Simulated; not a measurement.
## Structure optimisation: iridium, bcc

Theory: DFT, PBE, plane waves (420 eV) with PAW, scalar-relativistic.

k-point mesh 14×14×14, Fermi-Dirac smearing 0.05 eV, starting moments 1.00 μB. Cell and atoms relax.

Starting structure:

```yaml
crystal:
  lattice:
    - [-1.5236668997, 1.5236668997, 1.5236668997]
    - [1.5236668997, -1.5236668997, 1.5236668997]
    - [1.5236668997, 1.5236668997, -1.5236668997]
  atoms:
    - { symbol: Ir, position: [0.0, 0.0, 0.0], spin: 1.0 }
hamiltonian:
  xc: pbe
  pseudopotentials:
    kind: paw
    paw:
      Ir: "pseudopotentials/Ir.paw"
basis:
  ecutwfc: 420
  fft_grid_basis: typed
kpoints:
  mp_grid: { grid: [14, 14, 14], shift: [0, 0, 0] }
magnetization:
  spin_polarized: true
scf:
  occupations: { method: fermi_dirac, width: 0.05 }
relax:
  max_steps: 60
  f_tol: 0.01
  cell: {}
```

Question: What cell does the relaxation end in?

Answer: Im-3m (spin ignored) with a = 3.112 Å; 15.07 Å³ per atom against 14.15 at the start (6.5 %).

Question: How much energy does the relaxation gain?

Answer: 61.1 meV per atom.

Question: Which magnetic state does it end in?

Answer: ferromagnetic, net 0.47 μB per atom; moments 0.45 μB.

Cost: a run of the PBE relaxation behind this took 6.9 s on 2 threads of Intel Xeon Platinum 8488C (Sapphire Rapids), with a peak memory of 0.35 GiB. Command: `dft run input.yaml --threads 2 --pin off --max-ram 6144MiB --backend cpu --events-out ev --progress --plain --runs-dir out`. The host was shared with other jobs. The program was a development build.
